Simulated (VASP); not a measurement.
**Input and output of a VASP PBE single-point calculation on ZrO2 (distorted rutile)**

INCAR

```
NELM = 120
LCHARG = .FALSE.
IBRION = -1
PREC = Accurate
NSW = 0
ISMEAR = -1
SIGMA = 0.02
NBANDS = 33
LASPH = .TRUE.
LREAL = .FALSE.
EDIFF = 1E-7
LWAVE = .FALSE.
ENCUT = 520
GGA = PE
ISIF = 2
```

KPOINTS

```
KPOINTS created by Atomic Simulation Environment
0
Gamma
4 4 6
0 0 0
```

POSCAR

```
Zr O
 1.0000000000000000
     4.6620999999999997   -0.0733000000000000    0.0753000000000000
    -0.0733000000000000    4.9621000000000004   -0.0052000000000000
     0.0504000000000000   -0.0035000000000000    3.2075000000000000
 Zr  O
   2   4
Cartesian
  4.4721128500000003  4.7470336299999998  0.3402583600000000
  2.3645681499999993  2.5023319800000001  1.7988495999999998
  1.4911390799999997  1.4599920700000000  2.8264868800000000
  0.7521164600000000  4.1297708700000006  1.5380625200000000
  3.9298985799999997  1.0250223100000000  1.3956124599999999
  3.2884202699999996  3.2487620200000000  3.0522178000000002
```

VASP ran with the recommended PBE PAW datasets (48 valence electrons in the cell).

Command

```
mpirun -np 1 vasp_std
```

From OUTCAR

```
k-points           NKPTS =     52   k-points in BZ     NKDIM =     52   number of bands    NBANDS=     33

   NELECT =      48.0000    total number of electrons

   dimension x,y,z NGX =    36 NGY =   40 NGZ =   24
   dimension x,y,z NGXF=    72 NGYF=   80 NGZF=   48

  energy-cutoff  :      520.00
  volume of cell :       74.17
      direct lattice vectors                 reciprocal lattice vectors
     4.662100000 -0.073300000  0.075300000     0.214599807  0.003166532 -0.003368588
    -0.073300000  4.962100000 -0.005200000     0.003166512  0.201574533  0.000170201
     0.050400000 -0.003500000  3.207500000    -0.005032860  0.000252454  0.311848648

 k-points in reciprocal lattice and weights: KPOINTS created by Atomic Simulation Env
   0.00000000  0.00000000  0.00000000       0.010
   0.25000000  0.00000000 -0.00000000       0.021
   0.50000000  0.00000000 -0.00000000       0.010
  -0.00000000  0.25000000  0.00000000       0.021
   0.25000000  0.25000000  0.00000000       0.021
   0.50000000  0.25000000  0.00000000       0.021
  -0.25000000  0.25000000  0.00000000       0.021
  -0.00000000  0.50000000  0.00000000       0.010
   ...

 E-fermi :   5.2619

 k-point     1 :       0.0000    0.0000    0.0000
  band No.  band energies     occupation
      1     -41.6374      2.00000
      2     -41.3680      2.00000
      3     -21.2025      2.00000
      4     -20.7027      2.00000
      5     -20.3396      2.00000
      6     -20.0604      2.00000
      7     -19.5945      2.00000
      8     -19.4670      2.00000
      9     -11.9254      2.00000
     10     -10.9478      2.00000
     11      -9.7704      2.00000
     12      -9.7388      2.00000
     13      -0.3682      2.00000
     14       0.3832      2.00000
     15       0.6803      2.00000
     16       1.2841      2.00000
     17       1.7371      2.00000
     18       2.6395      2.00000
     19       2.7899      2.00000
     20       3.3019      2.00000
     21       3.4334      2.00000
     22       3.9662      2.00000
     23       4.0982      2.00000
     24       4.5070      2.00000
     25       9.9230      0.00000
     26      10.7598      0.00000
     27      11.0121      0.00000
     28      11.3097      0.00000
     29      11.7049      0.00000
     30      12.2471      0.00000
     31      12.5533      0.00000
     32      13.0047      0.00000
     33      14.4208      0.00000

 k-point     2 :       0.2500    0.0000   -0.0000
  band No.  band energies     occupation
      1     -41.6361      2.00000
      2     -41.3690      2.00000
      3     -21.1809      2.00000
      4     -20.6885      2.00000
      5     -20.3417      2.00000
      6     -20.0885      2.00000
      7     -19.6128      2.00000
      8     -19.4905      2.00000
      9     -11.7396      2.00000
     10     -10.9298      2.00000
     11      -9.8998      2.00000
     12      -9.7888      2.00000
     13      -0.1906      2.00000
     14       0.4461      2.00000
     15       0.7775      2.00000
     16       1.0478      2.00000
     17       1.5706      2.00000
     18       2.5869      2.00000
     19       2.9752      2.00000
     20       3.2156      2.00000
     21       3.5808      2.00000
     22       3.9016      2.00000
     23       4.1429      2.00000
     24       4.3062      2.00000
     25      10.1111      0.00000
     26      10.5152      0.00000
     27      11.0533      0.00000
     28      11.4861      0.00000
     29      12.0157      0.00000
     30      12.5783      0.00000
     31      12.8214      0.00000
     32      13.2462      0.00000
     33      14.4464      0.00000

 k-point     3 :       0.5000    0.0000   -0.0000
  band No.  band energies     occupation
      1     -41.6349      2.00000
      2     -41.3700      2.00000
      3     -21.1579      2.00000
      4     -20.6735      2.00000
      5     -20.3435      2.00000
      6     -20.1198      2.00000
      7     -19.6315      2.00000
      8     -19.5125      2.00000
      9     -11.4981      2.00000
     10     -10.9526      2.00000
     11     -10.0185      2.00000
     12      -9.8652      2.00000
     13       0.1145      2.00000
     14       0.3428      2.00000
     15       0.6709      2.00000
     16       1.0996      2.00000
     17       1.6925      2.00000
     18       2.0815      2.00000
     19       3.0811      2.00000
     20       3.5361      2.00000
     21       3.6506      2.00000
     22       3.7916      2.00000
     23       4.0402      2.00000
     24       4.1679      2.00000
     25      10.0405      0.00000
     26      10.3530      0.00000
     27      11.5581      0.00000
     28      11.8589      0.00000
     29      12.4330      0.00000
     30      12.7444      0.00000
     31      13.1766      0.00000
     32      13.3916      0.00000
     33      13.5616      0.00000

 k-point     4 :      -0.0000    0.2500    0.0000
  band No.  band energies     occupation
      1     -41.6363      2.00000
      2     -41.3690      2.00000
      3     -21.1783      2.00000
      4     -20.6873      2.00000
      5     -20.3525      2.00000
      6     -20.0779      2.00000
      7     -19.6136      2.00000
      8     -19.4875      2.00000
      9     -11.7383      2.00000
     10     -10.9232      2.00000
     11      -9.9273      2.00000
     12      -9.7722      2.00000
     13      -0.1766      2.00000
     14       0.4234      2.00000
     15       0.6401      2.00000
     16       1.0891      2.00000
     17       1.5930      2.00000
     18       2.4876      2.00000
     19       2.9186      2.00000
     20       3.3196      2.00000
     21       3.6498      2.00000
     22       3.8211      2.00000
     23       4.1990      2.00000
     24       4.4426      2.00000
     25      10.0885      0.00000
     26      10.4537      0.00000
     27      10.8948      0.00000
     28      11.4775      0.00000
     29      12.2211      0.00000
     30      12.5155      0.00000
     31      12.6995      0.00000
     32      13.1181      0.00000
     33      14.3297      0.00000

 k-point     5 :       0.2500    0.2500    0.0000
  band No.  band energies     occupation
      1     -41.6354      2.00000
      2     -41.3697      2.00000
      3     -21.1553      2.00000
      4     -20.7230      2.00000
      5     -20.3553      2.00000
      6     -20.0822      2.00000
      7     -19.5928      2.00000
      8     -19.5070      2.00000
      9     -11.5645      2.00000
     10     -11.0618      2.00000
     11      -9.9614      2.00000
     12      -9.7523      2.00000
     13      -0.0191      2.00000
     14       0.4058      2.00000
     15       0.6142      2.00000
     16       0.8392      2.00000
     17       1.9329      2.00000
     18       2.5324      2.00000
     19       2.9213      2.00000
     20       3.2621      2.00000
     21       3.7254      2.00000
     22       3.8317      2.00000
     23       4.0008      2.00000
     24       4.2334      2.00000
     25      10.0494      0.00000
     26      10.6475      0.00000
     27      11.2540      0.00000
     28      11.7559      0.00000
     29      11.8370      0.00000
     30      12.4221      0.00000
     31      12.9852      0.00000
     32      13.6653      0.00000
     33      14.2148      0.00000

 k-point     6 :       0.5000    0.2500    0.0000
  band No.  band energies     occupation
      1     -41.6347      2.00000
      2     -41.3701      2.00000
      3     -21.1916      2.00000
      4     -20.7063      2.00000
      5     -20.3238      2.00000
      6     -20.1051      2.00000
      7     -19.6070      2.00000
      8     -19.4878      2.00000
      9     -11.5908      2.00000
     10     -11.0141      2.00000
     11      -9.9175      2.00000
     12      -9.8153      2.00000
     13       0.0441      2.00000
     14       0.4484      2.00000
     15       0.8011      2.00000
     16       1.0741      2.00000
     17       1.8930      2.00000
     18       2.3034      2.00000
     19       2.9063      2.00000
     20       3.2311      2.00000
     21       3.6014      2.00000
     22       3.7367      2.00000
     23       3.8366      2.00000
     24       4.1532      2.00000
     25      10.3459      0.00000
     26      10.4925      0.00000
     27      11.6065      0.00000
     28      11.8370      0.00000
     29      12.2630      0.00000
     30      12.5961      0.00000
     31      13.0429      0.00000
     32      13.1823      0.00000
     33      13.9461      0.00000

 ...

  Total       19.1768011     20.8997934     30.8903380      4.7745196      1.6889823      3.7545457
  in kB      414.2708666    451.4921702    667.3150044    103.1425600     36.4865949     81.1083618
  external PRESSURE =     511.0260137 kB  Pullay stress =       0.0000000 kB

 POSITION                                       TOTAL-FORCE (eV/Angst)
 -----------------------------------------------------------------------------------
      4.47211      4.74703      0.34026         0.911839      1.437433     -9.857686
      2.36457      2.50233      1.79885        -1.392707     -0.324632    -10.704835
      1.49114      1.45999      2.82649        -3.983136     -4.753496      5.404949
      0.75212      4.12977      1.53806         5.477518     -4.516767      5.037183
      3.92990      1.02502      1.39561        -3.991072      4.799432      4.395092
      3.28842      3.24876      3.05222         2.977559      3.358030      5.725297
 -----------------------------------------------------------------------------------
    total drift:                                0.000424     -0.000015     -0.000344

  FREE ENERGIE OF THE ION-ELECTRON SYSTEM (eV)
  ---------------------------------------------------
  free  energy   TOTEN  =       -52.3855964751 eV

  energy  without entropy=      -52.3855964751  energy(sigma->0) =      -52.38559648
```

```
gap between bands v and c on the k mesh : 4.74 eV
least direct gap on the k mesh          : 4.99 eV
pressure                                : 51.1 GPa
largest force                           : 10.80 eV/Å
```

Band v is the last that the valence electrons fill when counted band by band, and c is the next.

The run took about 1.9 min on one core of a shared host (Intel Xeon Platinum 8488C) and held 0.24 GiB at most.
